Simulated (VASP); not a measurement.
## C6H6: single point with PBEsol

The system is C6H6, in a box.

```xyz
12
Lattice="15.1467 0.0000 0.0000 0.0000 15.6467 0.0000 0.0000 0.0000 16.1467" Properties=species:S:1:pos:R:3 pbc="T T T"
C     7.6019    7.4111    9.3782
C     7.0556    6.6162    8.3680
C     7.0273    7.0822    7.0511
C     7.5452    8.3433    6.7455
C     8.0908    9.1386    7.7564
C     8.1190    8.6722    9.0732
H     7.6242    7.0467   10.4071
H     6.6515    5.6313    8.6108
H     6.6006    6.4615    6.2611
H     7.5236    8.7073    5.7165
H     8.4948   10.1239    7.5171
H     8.5444    9.2911    9.8659
```

```yaml
Program: VASP 6.6.1
Task: single point
Functional: PBEsol
Potentials_or_basis: VASP PAW PBE potentials, release 64 (C, H)
Cutoff: 400 eV
k_mesh: 1 × 1 × 1
Occupations: gaussian, width 0.01 eV
Spin: no spin polarisation
Further_INCAR_settings: ALGO = Normal; EDIFF = 1e-06; NBANDS = 27; ISYM = 0
```

The largest force is 0.263 eV/Å and the gap between the frontier levels is 5.11 eV.

Forces in eV/Å, atoms in the order of the input:
```
C   -0.008  0.081 -0.226
C    0.091  0.222 -0.057
C    0.101  0.142  0.195
C    0.006 -0.086  0.247
C   -0.095 -0.237  0.066
C   -0.095 -0.137 -0.181
H    0.002 -0.038  0.107
H   -0.044 -0.101  0.007
H   -0.048 -0.071 -0.088
H   -0.003  0.039 -0.111
H    0.047  0.112 -0.026
H    0.047  0.075  0.067
```

Levels at points of the mesh, in eV from the valence-band top:
| k point | band 12 | band 13 | band 14 | band 15 | band 16 | band 17 | band 18 | band 19 |
| --- | --- | --- | --- | --- | --- | --- | --- | --- |
| (0.00, 0.00, 0.00) | -1.79 | -1.78 | 0.00 | 0.00 | 5.11 | 5.11 | 5.84 | 6.43 |

It took 120 s on 4 MPI ranks on Intel(R) Xeon(R) Platinum 8559C (Emerald Rapids) (shared host), peak memory 0.65 GiB a rank.

Caveat: the PAW data sets were made with another functional, which shifts forces and pressure a little. A hybrid or GW would open this gap; PBEsol tends to underestimate it.
